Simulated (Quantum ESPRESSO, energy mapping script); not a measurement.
**Spin model of CrBr2 from collinear orders**

How strongly do the moments of CrBr2 couple under PBEsol+U (0.88 eV), QE, GBRV? The plan is to run several orders and fit a Heisenberg model.

Program: Quantum ESPRESSO 7.5. Level of theory: PBEsol with U = 0.88 eV on Cr d, ortho-atomic projectors; plane waves, U on orthogonalised atomic orbitals unless named otherwise, collinear spin, no spin–orbit coupling. Results are calculated unless marked as measured.

### Step 1. The starting structure

It takes space group C2/m (No. 12, monoclinic). The conventional cell has a = 7.489 Å, b = 3.662 Å, c = 6.507 Å, α = 90.00°, β = 96.41°, γ = 90.00°. Nearest to Cr lie 6 Br at 2.55 to 3.20 Å. Br has 3 Cr at 2.55 to 3.20 Å nearest. Farther neighbours and most contacts between anions are not listed.

The cell comes from a database of computed structures, and need not be the one that the compound takes in experiment.

The U corrects the self-interaction that lets semilocal functionals spread d and f electrons too far. Its value here is typed, not computed. These runs use Quantum ESPRESSO.

### Step 2. Parallel start in cell A (6 atoms)

The parallel order is the zero of energy for this cell and mesh.

The potential files are GBRV's for PBEsol; pw.x takes the functional from them.

pw.in reads:

```
&control
  calculation = 'scf'
  prefix = 'pw'
  outdir = './tmp/'
  pseudo_dir = './pseudo/'
  verbosity = 'low'
/
&system
  ibrav = 0
  nat = 6
  ntyp = 2
  ecutwfc = 45
  ecutrho = 360
  nbnd = 44
  occupations = 'smearing'
  smearing = 'fd'
  degauss = 0.00367493
  nspin = 2
  starting_magnetization(1) = 0.2143
/
&electrons
  conv_thr = 1.5e-08
  electron_maxstep = 120
  mixing_beta = 0.3
  mixing_mode = 'plain'
/
ATOMIC_SPECIES
  Cr 51.9961 Cr.upf
  Br 79.9040 Br.upf
CELL_PARAMETERS angstrom
  3.74466900 -1.83105500 0.00000000
  0.72684700 0.00000000 -6.46594600
  3.74466900 5.49316500 0.00000000
ATOMIC_POSITIONS crystal
  Cr 0.00000000 0.00000000 0.00000000
  Cr 0.50000000 0.00000000 0.50000000
  Br 0.96866100 0.76677200 0.32288700
  Br 0.46866100 0.76677200 0.82288700
  Br 0.53133900 0.23322800 0.17711300
  Br 0.03133900 0.23322800 0.67711300
K_POINTS automatic
  6 4 4 0 0 0
HUBBARD {ortho-atomic}
U Cr-3d 0.88
```

On the command line:

```
OMP_NUM_THREADS=1 mpirun -n 4 pw.x -nk 4 -in pw.in > pw.out
```

The log of the run:

```text
Program PWSCF v.7.5 starts
[...]
unit-cell volume          =    1196.7502 (a.u.)^3
     number of atoms/cell      =            6
[...]
number of electrons       =        56.00
     number of Kohn-Sham states=           44
     kinetic-energy cutoff     =      45.0000  Ry
     charge density cutoff     =     360.0000  Ry
     scf convergence threshold =      1.5E-08
[...]
Exchange-correlation= SLA  PW   PSX  PSC
[...]
Hubbard projectors: ortho-atomic
     Hubbard parameters of DFT+U (Dudarev formulation) in eV:
[...]
atomic species   magnetization
[...]
2 Sym. Ops., with inversion, found
[...]
number of k points=    52  Fermi-Dirac smearing, width (Ry)=  0.0037
[...]
Number of occupied Hubbard levels =    6.8000
     Atomic wfc used for Hubbard projectors are orthogonalized
[...]
iteration #  1     ecut=    45.00 Ry     beta= 0.30
[...]
Number of occupied Hubbard levels =    8.9826
[...]
total energy              =    -512.96062650 Ry
     estimated scf accuracy    <       0.35820577 Ry
     total magnetization       =     8.00 Bohr mag/cell
     absolute magnetization    =     8.23 Bohr mag/cell
     iteration #  2     ecut=    45.00 Ry     beta= 0.30
[...]
total energy              =    -512.99525697 Ry
     estimated scf accuracy    <       0.07943920 Ry
     total magnetization       =     8.00 Bohr mag/cell
     absolute magnetization    =     8.26 Bohr mag/cell
     iteration #  3     ecut=    45.00 Ry     beta= 0.30
[...]
total energy              =    -513.02292793 Ry
     estimated scf accuracy    <       0.01566575 Ry
     total magnetization       =     8.00 Bohr mag/cell
     absolute magnetization    =     8.35 Bohr mag/cell
     iteration #  4     ecut=    45.00 Ry     beta= 0.30
[...]
total energy              =    -513.02735416 Ry
     estimated scf accuracy    <       0.00160805 Ry
     total magnetization       =     8.00 Bohr mag/cell
     absolute magnetization    =     8.42 Bohr mag/cell
     iteration #  5     ecut=    45.00 Ry     beta= 0.30
[...]
total energy              =    -513.02834356 Ry
     estimated scf accuracy    <       0.00031019 Ry
     total magnetization       =     8.00 Bohr mag/cell
     absolute magnetization    =     8.45 Bohr mag/cell
     iteration #  6     ecut=    45.00 Ry     beta= 0.30
[...]
total energy              =    -513.02844448 Ry
     estimated scf accuracy    <       0.00009025 Ry
     total magnetization       =     8.00 Bohr mag/cell
     absolute magnetization    =     8.46 Bohr mag/cell
     iteration #  7     ecut=    45.00 Ry     beta= 0.30
[...]
total energy              =    -513.02848329 Ry
     estimated scf accuracy    <       0.00001298 Ry
     total magnetization       =     8.00 Bohr mag/cell
     absolute magnetization    =     8.48 Bohr mag/cell
     iteration #  8     ecut=    45.00 Ry     beta= 0.30
[...]
total energy              =    -513.02849294 Ry
     estimated scf accuracy    <       0.00000867 Ry
     total magnetization       =     8.00 Bohr mag/cell
     absolute magnetization    =     8.48 Bohr mag/cell
     iteration #  9     ecut=    45.00 Ry     beta= 0.30
[...]
total energy              =    -513.02849417 Ry
     estimated scf accuracy    <       0.00000117 Ry
     total magnetization       =     8.00 Bohr mag/cell
     absolute magnetization    =     8.48 Bohr mag/cell
     iteration # 10     ecut=    45.00 Ry     beta= 0.30
[...]
total energy              =    -513.02849532 Ry
     estimated scf accuracy    <       0.00000013 Ry
     total magnetization       =     8.00 Bohr mag/cell
     absolute magnetization    =     8.48 Bohr mag/cell
     iteration # 11     ecut=    45.00 Ry     beta= 0.30
[...]
total energy              =    -513.02849553 Ry
     estimated scf accuracy    <       0.00000004 Ry
     total magnetization       =     8.00 Bohr mag/cell
     absolute magnetization    =     8.48 Bohr mag/cell
     iteration # 12     ecut=    45.00 Ry     beta= 0.30
[...]
total energy              =    -513.02849560 Ry
     estimated scf accuracy    <       0.00000002 Ry
     total magnetization       =     8.00 Bohr mag/cell
     absolute magnetization    =     8.48 Bohr mag/cell
     iteration # 13     ecut=    45.00 Ry     beta= 0.30
[...]
Magnetic moment per site  (integrated on atomic sphere of radius R)
     atom   1 (R=0.252)  charge= 12.0962  magn=  3.5391
     atom   2 (R=0.252)  charge= 12.0965  magn=  3.5392
     atom   3 (R=0.252)  charge=  4.8378  magn= -0.0308
     atom   4 (R=0.252)  charge=  4.8379  magn= -0.0308
     atom   5 (R=0.252)  charge=  4.8379  magn= -0.0308
     atom   6 (R=0.252)  charge=  4.8378  magn= -0.0308
     End of self-consistent calculation
     =================== HUBBARD OCCUPATIONS ===================
     ------------------------ ATOM    1 ------------------------
     Tr[ns(  1)] (up, down, total) =   4.22431  0.27789  4.50221
     Atomic magnetic moment for atom   1 =   3.94642
     SPIN  1
     eigenvalues:
       0.317  0.964  0.980  0.981  0.982
     eigenvectors (columns):
       0.000 -0.041 -0.514 -0.002  0.857
       0.000  0.740  0.561  0.000  0.371
       0.854 -0.000 -0.001  0.520  0.001
      -0.000  0.671 -0.649 -0.000 -0.357
      -0.520 -0.000 -0.001  0.854  0.001
     occupation matrix ns (before diag.):
       0.982  0.001 -0.000 -0.000  0.000
       0.001  0.972 -0.000 -0.008  0.000
      -0.000 -0.000  0.497 -0.000  0.295
      -0.000 -0.008 -0.000  0.973 -0.000
[...]
SPIN  2
     eigenvalues:
[...]
eigenvectors (columns):
[...]
occupation matrix ns (before diag.):
[...]
------------------------ ATOM    2 ------------------------
     Tr[ns(  2)] (up, down, total) =   4.22431  0.27789  4.50221
     Atomic magnetic moment for atom   2 =   3.94642
     SPIN  1
     eigenvalues:
[...]
eigenvectors (columns):
[...]
occupation matrix ns (before diag.):
[...]
SPIN  2
     eigenvalues:
[...]
eigenvectors (columns):
[...]
occupation matrix ns (before diag.):
       0.025 -0.005 -0.000  0.003 -0.000
      -0.005  0.035 -0.000  0.010 -0.000
      -0.000 -0.000  0.120 -0.000 -0.060
       0.003  0.010 -0.000  0.037  0.000
      -0.000 -0.000 -0.060  0.000  0.060
     Number of occupied Hubbard levels =    9.0044
     Number of k-points >= 100: set verbosity='high' to print the bands.
     the Fermi energy is     4.6689 ev
!    total energy              =    -513.02849565 Ry
     estimated scf accuracy    <          3.6E-09 Ry
     smearing contrib. (-TS)   =      -0.00000258 Ry
     internal energy E=F+TS    =    -513.02849307 Ry
     The total energy is F=E-TS. E is the sum of the following terms:
     one-electron contribution =    -348.47319695 Ry
     hartree contribution      =     188.65158860 Ry
     xc contribution           =    -123.43664897 Ry
     ewald contribution        =    -229.80619960 Ry
     Hubbard energy            =       0.03596385 Ry
     total magnetization       =     8.00 Bohr mag/cell
     absolute magnetization    =     8.48 Bohr mag/cell
     convergence has been achieved in  13 iterations
=------------------------------------------------------------------------------=
   JOB DONE.
=------------------------------------------------------------------------------=
```

It took 4.4 min on 4 MPI ranks of Arm Neoverse V1, shared host; peak memory 1.4 GiB.

Spin moment in the sphere by atom:

```
atom  spin moment in the sphere (μB)
 Cr1                            3.54
 Cr2                            3.54
 Br3                           -0.03
 Br4                           -0.03
 Br5                           -0.03
 Br6                           -0.03
```

The run ends ferromagnetic.

### Step 3. Order 2: compensated +−, cell A of 6 atoms

This order reverses 2 of the 2 neighbours at 3.66 Å, 2 of the 4 neighbours at 4.17 Å and 0 of the 2 neighbours at 6.51 Å, counted for an average magnetic atom.

pw.in: that of step 2 with these lines changed.

```diff
@@ -10,6 +10,6 @@
   nat = 6
-  ntyp = 2
+  ntyp = 3
   ecutwfc = 45
   ecutrho = 360
-  nbnd = 44
+  nbnd = 40
   occupations = 'smearing'
@@ -19,2 +19,3 @@
   starting_magnetization(1) = 0.2143
+  starting_magnetization(2) = -0.2143
 /
@@ -27,3 +28,4 @@
 ATOMIC_SPECIES
-  Cr 51.9961 Cr.upf
+  Cr1 51.9961 Cr.upf
+  Cr2 51.9961 Cr.upf
   Br 79.9040 Br.upf
@@ -34,4 +36,4 @@
 ATOMIC_POSITIONS crystal
-  Cr 0.00000000 0.00000000 0.00000000
-  Cr 0.50000000 0.00000000 0.50000000
+  Cr1 0.00000000 0.00000000 0.00000000
+  Cr2 0.50000000 0.00000000 0.50000000
   Br 0.96866100 0.76677200 0.32288700
@@ -43,2 +45,3 @@
 HUBBARD {ortho-atomic}
-U Cr-3d 0.88
+U Cr1-3d 0.88
+U Cr2-3d 0.88
```

The log of the run:

```text
[banner, memory and clock lines left out]
Program PWSCF v.7.5 starts
[...]
unit-cell volume          =    1196.7502 (a.u.)^3
     number of atoms/cell      =            6
[...]
number of electrons       =        56.00
     number of Kohn-Sham states=           40
     kinetic-energy cutoff     =      45.0000  Ry
     charge density cutoff     =     360.0000  Ry
     scf convergence threshold =      1.5E-08
[...]
Exchange-correlation= SLA  PW   PSX  PSC
[...]
Hubbard projectors: ortho-atomic
     Hubbard parameters of DFT+U (Dudarev formulation) in eV:
[...]
atomic species   magnetization
[...]
2 Sym. Ops., with inversion, found
[...]
number of k points=    52  Fermi-Dirac smearing, width (Ry)=  0.0037
[...]
Number of occupied Hubbard levels =    6.8000
     Atomic wfc used for Hubbard projectors are orthogonalized
[...]
iteration #  1     ecut=    45.00 Ry     beta= 0.30
[...]
Number of occupied Hubbard levels =    9.0293
[...]
total energy              =    -512.96899847 Ry
     estimated scf accuracy    <       0.33560578 Ry
     total magnetization       =     0.00 Bohr mag/cell
     absolute magnetization    =     8.02 Bohr mag/cell
     iteration #  2     ecut=    45.00 Ry     beta= 0.30
[...]
total energy              =    -512.99361976 Ry
     estimated scf accuracy    <       0.08543058 Ry
     total magnetization       =     0.00 Bohr mag/cell
     absolute magnetization    =     8.09 Bohr mag/cell
     iteration #  3     ecut=    45.00 Ry     beta= 0.30
[...]
total energy              =    -513.02173081 Ry
     estimated scf accuracy    <       0.01584706 Ry
     total magnetization       =    -0.00 Bohr mag/cell
     absolute magnetization    =     8.25 Bohr mag/cell
[...]
total energy              =    -513.03058823 Ry
[...]
iteration # 12     ecut=    45.00 Ry     beta= 0.30
[...]
total energy              =    -513.03058831 Ry
     estimated scf accuracy    <       0.00000013 Ry
     total magnetization       =     0.00 Bohr mag/cell
     absolute magnetization    =     8.37 Bohr mag/cell
     iteration # 13     ecut=    45.00 Ry     beta= 0.30
[...]
Magnetic moment per site  (integrated on atomic sphere of radius R)
     atom   1 (R=0.252)  charge= 12.0947  magn=  3.5147
     atom   2 (R=0.252)  charge= 12.0949  magn= -3.5148
     atom   3 (R=0.252)  charge=  4.8372  magn= -0.0130
     atom   4 (R=0.252)  charge=  4.8373  magn=  0.0130
     atom   5 (R=0.252)  charge=  4.8373  magn=  0.0130
     atom   6 (R=0.252)  charge=  4.8372  magn= -0.0130
     End of self-consistent calculation
     =================== HUBBARD OCCUPATIONS ===================
     ------------------------ ATOM    1 ------------------------
     Tr[ns(  1)] (up, down, total) =   4.21804  0.28885  4.50689
     Atomic magnetic moment for atom   1 =   3.92919
     SPIN  1
     eigenvalues:
       0.317  0.963  0.977  0.980  0.981
     eigenvectors (columns):
       0.000 -0.048 -0.551 -0.832  0.037
       0.007  0.798  0.480 -0.362  0.050
[...]
occupation matrix ns (before diag.):
[...]
SPIN  2
     eigenvalues:
[...]
eigenvectors (columns):
[...]
occupation matrix ns (before diag.):
[...]
------------------------ ATOM    2 ------------------------
     Tr[ns(  2)] (up, down, total) =   0.28885  4.21804  4.50689
     Atomic magnetic moment for atom   2 =  -3.92919
     SPIN  1
     eigenvalues:
[...]
eigenvectors (columns):
[...]
occupation matrix ns (before diag.):
[...]
SPIN  2
     eigenvalues:
[...]
eigenvectors (columns):
[...]
occupation matrix ns (before diag.):
[...]
-0.001 -0.007 -0.001  0.972  0.002
       0.000  0.003  0.296  0.002  0.800
     Number of occupied Hubbard levels =    9.0138
     Number of k-points >= 100: set verbosity='high' to print the bands.
     the Fermi energy is     4.6070 ev
!    total energy              =    -513.03058839 Ry
     estimated scf accuracy    <          3.5E-09 Ry
     smearing contrib. (-TS)   =      -0.00000059 Ry
     internal energy E=F+TS    =    -513.03058780 Ry
     The total energy is F=E-TS. E is the sum of the following terms:
     one-electron contribution =    -348.45077055 Ry
     hartree contribution      =     188.61293313 Ry
     xc contribution           =    -123.42355949 Ry
     ewald contribution        =    -229.80619960 Ry
     Hubbard energy            =       0.03700870 Ry
     total magnetization       =    -0.00 Bohr mag/cell
     absolute magnetization    =     8.37 Bohr mag/cell
     convergence has been achieved in  13 iterations
```

It took 4.1 min on 4 MPI ranks; peak memory 1.4 GiB.

Spin moment in the sphere by atom:

```
atom  spin moment in the sphere (μB)
 Cr1                            3.51
 Cr2                           -3.51
 Br3                           -0.01
 Br4                            0.01
 Br5                            0.01
 Br6                           -0.01
```

The run ends antiferromagnetic, 14.24 meV a magnetic atom below the parallel order of its cell, a difference that unlike orbital or electronic states can set, not exchange alone.

### Step 4. Run 3 (parallel; cell B, 6 atoms)

The parallel order again, as the reference for this cell.

This run holds the same structure in another cell (a 4.168 → 3.662 Å, b 6.507 → 7.367 Å, c 6.648 → 7.489 Å, α 86.4 → 114.2°, β 81.8 → 90.0°, γ 84.2 → 104.4°).

pw.in reads:

```
&control
  calculation = 'scf'
  prefix = 'pw'
  outdir = './tmp/'
  pseudo_dir = './pseudo/'
  verbosity = 'low'
/
&system
  ibrav = 0
  nat = 6
  ntyp = 2
  ecutwfc = 45
  ecutrho = 360
  nbnd = 44
  occupations = 'smearing'
  smearing = 'fd'
  degauss = 0.00367493
  nspin = 2
  starting_magnetization(1) = 0.2143
/
&electrons
  conv_thr = 1.5e-08
  electron_maxstep = 120
  mixing_beta = 0.3
  mixing_mode = 'plain'
/
ATOMIC_SPECIES
  Cr 51.9961 Cr.upf
  Br 79.9040 Br.upf
CELL_PARAMETERS angstrom
  0.00000000 -3.66211000 0.00000000
  -3.01782200 1.83105500 -6.46594600
  7.48933800 0.00000000 0.00000000
ATOMIC_POSITIONS crystal
  Cr 0.00000000 0.00000000 0.00000000
  Cr 0.50000000 0.00000000 0.50000000
  Br 0.88338600 0.76677200 0.52916000
  Br 0.38338600 0.76677200 0.02916000
  Br 0.61661400 0.23322800 0.97084000
  Br 0.11661400 0.23322800 0.47084000
K_POINTS automatic
  7 7 4 0 0 0
HUBBARD {ortho-atomic}
U Cr-3d 0.88
```

The log of the run:

```text
[banner, memory and clock lines left out]
Program PWSCF v.7.5 starts
[...]
unit-cell volume          =    1196.7502 (a.u.)^3
     number of atoms/cell      =            6
[...]
number of electrons       =        56.00
     number of Kohn-Sham states=           44
     kinetic-energy cutoff     =      45.0000  Ry
     charge density cutoff     =     360.0000  Ry
[...]
The total energy is F=E-TS. E is the sum of the following terms:
     one-electron contribution =    -348.47287800 Ry
     hartree contribution      =     188.65127564 Ry
     xc contribution           =    -123.43664134 Ry
     ewald contribution        =    -229.80619960 Ry
     Hubbard energy            =       0.03596130 Ry
     total magnetization       =     8.00 Bohr mag/cell
     absolute magnetization    =     8.48 Bohr mag/cell
     convergence has been achieved in  12 iterations
[key lines of the parts left out:]
!    total energy              =    -513.02848443 Ry
the Fermi energy is     4.6702 ev
```

Elapsed: 4.1 min, on 4 MPI ranks; peak memory 1.6 GiB; 16 min of CPU time.

The run ends ferromagnetic. For each magnetic atom its energy differs from the parallel run of the first cell by 0.08 meV, an error that one common reference would have brought in.

### Step 5. Compensated +− start in cell B (6 atoms)

This order reverses 0 of the 2 neighbours at 3.66 Å, 4 of the 4 neighbours at 4.17 Å and 2 of the 2 neighbours at 6.51 Å, counted for an average magnetic atom.

pw.in: that of step 4 with these lines changed.

```diff
@@ -10,6 +10,6 @@
   nat = 6
-  ntyp = 2
+  ntyp = 3
   ecutwfc = 45
   ecutrho = 360
-  nbnd = 44
+  nbnd = 40
   occupations = 'smearing'
@@ -19,2 +19,3 @@
   starting_magnetization(1) = 0.2143
+  starting_magnetization(2) = -0.2143
 /
@@ -27,3 +28,4 @@
 ATOMIC_SPECIES
-  Cr 51.9961 Cr.upf
+  Cr1 51.9961 Cr.upf
+  Cr2 51.9961 Cr.upf
   Br 79.9040 Br.upf
@@ -34,4 +36,4 @@
 ATOMIC_POSITIONS crystal
-  Cr 0.00000000 0.00000000 0.00000000
-  Cr 0.50000000 0.00000000 0.50000000
+  Cr1 0.00000000 0.00000000 0.00000000
+  Cr2 0.50000000 0.00000000 0.50000000
   Br 0.88338600 0.76677200 0.52916000
@@ -43,2 +45,3 @@
 HUBBARD {ortho-atomic}
-U Cr-3d 0.88
+U Cr1-3d 0.88
+U Cr2-3d 0.88
```

The log of the run:

```text
[banner, memory and clock lines left out]
Program PWSCF v.7.5 starts
[...]
unit-cell volume          =    1196.7502 (a.u.)^3
     number of atoms/cell      =            6
[...]
number of electrons       =        56.00
     number of Kohn-Sham states=           40
     kinetic-energy cutoff     =      45.0000  Ry
     charge density cutoff     =     360.0000  Ry
[...]
The total energy is F=E-TS. E is the sum of the following terms:
     one-electron contribution =    -348.45523322 Ry
     hartree contribution      =     188.62112748 Ry
     xc contribution           =    -123.42649433 Ry
     ewald contribution        =    -229.80619960 Ry
     Hubbard energy            =       0.03656600 Ry
     total magnetization       =     0.00 Bohr mag/cell
     absolute magnetization    =     8.42 Bohr mag/cell
     convergence has been achieved in  14 iterations
[key lines of the parts left out:]
!    total energy              =    -513.03023406 Ry
the Fermi energy is     4.5632 ev
```

The job ended after 4.5 min (4 MPI ranks; peak memory 1.6 GiB).

The run ends antiferromagnetic, 11.91 meV a magnetic atom below the parallel order of its cell, a difference that unlike orbital or electronic states can set, not exchange alone.

[end of part 1 of 2]

[Logs and program files are shortened in this print: banners, set-up blocks, solver, clock and traceback lines can be left out without a mark of their own.]

[Logs are printed without paths, hosts, clocks, repeated set-up lines and the standing remarks that a program may print on its own settings, such as how far it seeks lower states.]

[Hosts, paths, dates, database ids (printed as entryN), source tags and the programs' standing remarks are cut or masked in the printed files.]

[Where a cell is said to come from a database of computed structures, the database is the Materials Project.]
